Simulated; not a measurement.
Relaxing an invented P structure

These are results of DFT PBE, scalar-relativistic, plane waves, PAW, not measurements. Cutoff 420 eV, Gaussian smearing, Γ-centred meshes. Cell and atoms relax first on a coarse mesh and then on a finer one. In between, the cell is made exact in the group found at 0.06 Å. In metals the finer mesh still leaves noise of several meV/atom or more. The steps can't lower the symmetry of their start. No spin polarisation.

The cell of P is invented: 4-connected net of one element (I4_122, No. 98). The dimensions are guesses.

```
CELL_PARAMETERS angstrom
-1.95499 1.95499 3.89925
1.95499 -1.95499 3.89925
1.95499 1.95499 -3.89925
ATOMIC_POSITIONS crystal
P 0.37500 0.98638 0.11138
P 0.73638 0.12500 0.11138
P 0.01362 0.62500 0.88862
P 0.87500 0.26362 0.88862
```

Energies count from the standard state of P at the same level. The references include black phosphorus.

Question: Describe the relaxed structure.

Answer: The symmetry goes from I4_122 (No. 98) to Pm-3m (No. 221), and the primitive cell from 4 to 1 atom. The end has the simple cubic type. The volume per atom shrinks by 1.8 %, from 14.9 to 14.6 Å³. The shortest distance goes from 2.04 Å (P–P) to 2.45 Å (P–P). The energy falls by about 0.78 eV/atom (the start's value is from the coarse mesh). The end is written in a standard setting, so origin, axes and order of atoms can differ from the start's. Conventional cell: a = 2.446 Å. P has 6 P at 2.45 Å.

```
CELL_PARAMETERS angstrom
2.44598 0.00000 0.00000
0.00000 2.44598 0.00000
0.00000 0.00000 2.44598
ATOMIC_POSITIONS crystal
P 0.50000 0.50000 0.50000
```

Question: How does it come out in energy, and is it a metal?

Answer:

| Quantity | Value |
| --- | --- |
| Energy over the standard state | +0.09 eV/atom |
| Gap on the 18×18×18 mesh of the 4-atom cell | 0 eV (a metal) |

So it is a metastable form at best.

The last run used Gaussian smearing of 0.10 eV. The reference form of P is held partly by dispersion forces, which this level lacks. Symmetry constrained the relaxation, so the result can be a saddle point. In all, the 3 runs took 7.3 min on 1 thread of Arm Neoverse V2, with other jobs on the host. Another cell of P relaxed alike, in R-3m, lies 49 meV/atom lower, so this cell isn't the stable form at this level.
